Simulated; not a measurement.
Computed with DFT PBE, scalar-relativistic, plane waves, PAW. All cells share a 420 eV cutoff and Γ-centred k meshes spaced at most about 0.3 Å⁻¹ (about 0.25 or finer for metals, 2π included). No spin polarisation.

Temperature and zero-point effects are left out.

Question: Which of these relaxed structures of Sr2B3 is the lowest in energy?
1.

```cif
data_structure
_symmetry_space_group_name_H-M 'C2/m'
_symmetry_Int_Tables_number 12
_cell_length_a 7.8086
_cell_length_b 3.2087
_cell_length_c 8.3555
_cell_angle_alpha 90.000
_cell_angle_beta 111.663
_cell_angle_gamma 90.000
_cell_volume 194.57
loop_
_atom_site_label
_atom_site_type_symbol
_atom_site_symmetry_multiplicity
_atom_site_Wyckoff_symbol
_atom_site_fract_x
_atom_site_fract_y
_atom_site_fract_z
_atom_site_occupancy
Sr1 Sr 4 i 0.10304 0.50000 0.75973 1
B1 B 2 a 0.00000 0.00000 0.00000 1
B2 B 4 i 0.76420 0.00000 0.50107 1
```

2.

```cif
data_structure
_symmetry_space_group_name_H-M 'I4/mmm'
_symmetry_Int_Tables_number 139
_cell_length_a 5.4886
_cell_length_b 5.4886
_cell_length_c 8.6929
_cell_angle_alpha 90.000
_cell_angle_beta 90.000
_cell_angle_gamma 90.000
_cell_volume 261.87
loop_
_atom_site_label
_atom_site_type_symbol
_atom_site_symmetry_multiplicity
_atom_site_Wyckoff_symbol
_atom_site_fract_x
_atom_site_fract_y
_atom_site_fract_z
_atom_site_occupancy
Sr1 Sr 4 d 0.00000 0.50000 0.25000 1
B1 B 4 e 0.00000 0.00000 0.31955 1
B2 B 2 b 0.50000 0.50000 0.00000 1
```

Answer: 1. The other, cell 2, lies 63 meV/atom higher. Forms: cell 1 C2/m; cell 2 I4/mmm. Counting B atoms around Sr (those within 1.25 times the shortest such distance or 1.15 times the sum of covalent radii; a plus sign parts nearer from farther groups): cell 1 has Sr 9; cell 2 has Sr 4+4. Cell 1 holds B–B chains (shortest 1.62 Å); cell 2 holds B–B units of three or more atoms (shortest 1.57 Å). Origin: cell 1, invented, then shaken at random and relaxed again; cell 2, invented. The lowest form computed isn't among them: it has space group P-4m2 (No. 115), 18.7 Å³/atom and lies 193 meV/atom below the best shown. Even the lowest of the cells shown lies +0.46 eV/atom against the elements.

Cells relaxed within their symmetry can be saddle points. Some candidate types were left out of the draw beforehand, so a known form may be missing.
